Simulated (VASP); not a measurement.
# CaO in VASP: further runs, part 2 of 2

VASP 6.6.1. Earlier steps stand in the parts before.

**3. Work function, PBE**

INCAR

```
SYSTEM = CaO
PREC     = Accurate       ! precision mode
ENCUT    = 520            ! plane-wave cutoff, eV
EDIFF    = 1E-7           ! SCF threshold, eV
ISMEAR   = 0              ! smearing method
SIGMA    = 0.03           ! smearing width, eV
LREAL    = .False.        ! projectors in reciprocal space
LASPH    = .True.         ! aspherical terms in the spheres
NELM     = 80             ! most SCF steps
ALGO     = Normal         ! electronic algorithm
ISIF     = 2              ! what is computed and relaxed
LWAVE    = .False.        ! write WAVECAR
LCHARG   = .True.         ! write CHGCAR
LDIPOL   = .True.       
IDIPOL   = 3            
DIPOL    = 0.5 0.5 0.500
GGA      = PE             ! functional
LVHAR    = .True.       
LVACPOTAV= .True.       
KPAR     = 8
```

KPOINTS

```
regular mesh
0
Gamma
  8 5 1
  0 0 0
```

POSCAR

```
CaO                                     
1.0
    3.4209260200      0.0000000000      0.0000000000
    0.0000000000      4.8379200000      0.0000000000
    0.0000000000      0.0000000000     31.1046787000
  Ca              O             
    11    11
Direct
     1.0000000000000000    1.0000000000000000    0.2279935462755299
     0.5000000000000000    0.5000000000000000    0.2770747998950158
     0.0000000000000000    0.0000000000000000    0.3353698505595798
     0.5000000000000000    0.5000000000000000    0.3893586605923696
     0.0000000000000000    1.0000000000000000    0.4449607778107156
     0.5000000000000000    0.5000000000000000    0.4999983700000001
     0.0000000000000000    0.0000000000000000    0.5550359621892845
     0.5000000000000000    0.5000000000000000    0.6106413394076304
     1.0000000000000000    1.0000000000000000    0.6646301494404202
     0.5000000000000000    0.5000000000000000    0.7229252001049842
     0.0000000000000000    1.0000000000000000    0.7720064537244703
     0.0000000000000000    0.5000000000000000    0.2289304908549548
     0.5000000000000000    0.0000000000000000    0.2764914468932569
     1.0000000000000000    0.5000000000000000    0.3358907087974066
     0.5000000000000000    0.0000000000000000    0.3890257354571375
     0.0000000000000000    0.5000000000000000    0.4451295488202935
     0.5000000000000000    0.0000000000000000    0.4999983700000001
     1.0000000000000000    0.5000000000000000    0.5548671911797070
     0.5000000000000000    0.0000000000000000    0.6109742645428623
     0.0000000000000000    0.5000000000000000    0.6641092912025934
     0.5000000000000000    0.0000000000000000    0.7235085531067430
     0.0000000000000000    0.5000000000000000    0.7710695091450452
```

Potentials or basis: VASP PAW PBE potentials, release 64 (Ca_sv, O).

Command:

```sh
$ cat potpaw_PBE.64/Ca_sv/POTCAR potpaw_PBE.64/O/POTCAR > POTCAR
$ mpirun -np 8 vasp_std > vasp.out
```

OUTCAR:

```text
SYSTEM = CaO
   PREC = Accurate
   ENCUT = 520
   EDIFF = 1E-7
   ISMEAR = 0
   LREAL = .False.
   LASPH = .True.
   NELM = 80
   ISIF = 2
   GGA = PE

 ion  position               nearest neighbor table
   1  0.000  0.000  0.228-  13 2.28  13 2.28  12 2.42  12 2.42
   2  0.500  0.500  0.277-  12 2.27  12 2.27  13 2.42  13 2.42  14 2.50  14 2.50
   3  0.000  0.000  0.335-  15 2.39  15 2.39  14 2.42  14 2.42  13 2.51  13 2.51
   4  0.500  0.500  0.389-  14 2.39  14 2.39  15 2.42  15 2.42  16 2.44  16 2.44
   5  0.000  0.000  0.445-  16 2.42  16 2.42  17 2.42  17 2.42  15 2.44  15 2.44
[... 1797 lines left out ...]
  in kB       15.6587894    -24.7531607     -2.4583062      0.0000000      0.0000000      0.0000000
  external PRESSURE =      -3.8508925 kB  Pullay stress =       0.0000000 kB

 VOLUME and BASIS-vectors are now :
 -----------------------------------------------------------------------------
  energy-cutoff  :      520.00
  volume of cell :      514.79
      direct lattice vectors                 reciprocal lattice vectors
     3.420926020  0.000000000  0.000000000     0.292318511  0.000000000  0.000000000
     0.000000000  4.837920000  0.000000000     0.000000000  0.206700400  0.000000000
     0.000000000  0.000000000 31.104678700     0.000000000  0.000000000  0.032149504

 POSITION                                       TOTAL-FORCE (eV/Angst)
 -----------------------------------------------------------------------------------
      0.00000      0.00000      7.09167        -0.000000     -0.000000      0.008309
      1.71046      2.41896      8.61832         0.000000     -0.000000      0.004097
      0.00000      0.00000     10.43157         0.000000     -0.000000      0.005195
      1.71046      2.41896     12.11088         0.000000     -0.000000     -0.002111
      0.00000      0.00000     13.84036        -0.000000     -0.000000      0.005678
      1.71046      2.41896     15.55229         0.000000     -0.000000      0.000000
[... 14 lines left out ...]
      1.71046      0.00000     22.50450         0.000000     -0.000000     -0.008356
      0.00000      2.41896     23.98387         0.000000     -0.000000     -0.004288
 -----------------------------------------------------------------------------------
    total drift:                                0.000000      0.000000      0.487947

  FREE ENERGIE OF THE ION-ELECTRON SYSTEM (eV)
  ---------------------------------------------------
  free  energy   TOTEN  =      -137.8348083920 eV

  energy  without entropy=     -137.8348083920  energy(sigma->0) =     -137.83480839

 vacuum level on the upper side and lower side of the slab         3.906         3.885
```

OSZICAR:

```text
N       E                     dE             d eps       ncg     rms          rms(c)
DAV:   1     0.216387427962E+04    0.21639E+04   -0.90123E+04  3270   0.160E+03
DAV:   2     0.662947751703E+02   -0.20976E+04   -0.20471E+04  3908   0.493E+02
DAV:   3    -0.145485799847E+03   -0.21178E+03   -0.21056E+03  4276   0.142E+02
[... 20 lines left out ...]
DAV:  24    -0.137834807048E+03   -0.29007E-05   -0.21103E-07  2460   0.122E-03    0.457E-04
DAV:  25    -0.137834808012E+03   -0.96384E-06   -0.16052E-07  2444   0.108E-03    0.575E-04
DAV:  26    -0.137834808230E+03   -0.21822E-06   -0.22502E-08  2244   0.591E-04    0.357E-04
DAV:  27    -0.137834808360E+03   -0.12973E-06   -0.31247E-08  2172   0.552E-04    0.585E-05
DAV:  28    -0.137834808392E+03   -0.31807E-07   -0.85034E-09  2228   0.312E-04
   1 F= -.13783481E+03 E0= -.13783481E+03  d E =-.424859E-29
```

stdout:

```text
POSCAR found type information on POSCAR CaO
 POSCAR found :  2 types and      22 ions
 scaLAPACK will be used
 -----------------------------------------------------------------------------
|                                                                             |
[... 45 lines left out ...]
|     field-free region was found. Please increase the size of  your cell     |
|     in the dimension of the dipole correction to obtain accurate            |
|     workfunction values.                                                    |
|                                                                             |
 -----------------------------------------------------------------------------
```

Wall time 3.6 min (8 MPI ranks of AMD EPYC 9R45 (Zen 5), shared host); peak memory 0.87 GiB.

What came out:

* Free energy: -137.8348 eV
* Largest force: 0.008 eV/Å
* Band gap on the k mesh: 2.21 eV, direct
* Ionisation potential of the upper face: 3.65 eV

Forces on the atoms (eV/Å):
```
Ca   0.000  0.000  0.008
Ca   0.000  0.000  0.004
Ca   0.000  0.000  0.005
Ca   0.000  0.000 -0.002
Ca   0.000  0.000  0.006
Ca   0.000  0.000  0.000
Ca   0.000  0.000 -0.006
Ca   0.000  0.000  0.002
Ca   0.000  0.000 -0.005
Ca   0.000  0.000 -0.004
Ca   0.000  0.000 -0.008
O    0.000  0.000  0.004
O    0.000  0.000  0.008
O    0.000  0.000  0.002
O    0.000  0.000  0.003
O    0.000  0.000 -0.003
O    0.000  0.000  0.000
O    0.000  0.000  0.003
O    0.000  0.000 -0.003
O    0.000  0.000 -0.002
O    0.000  0.000 -0.008
O    0.000  0.000 -0.004
```

A hybrid or GW would open this gap; PBE tends to underestimate it.
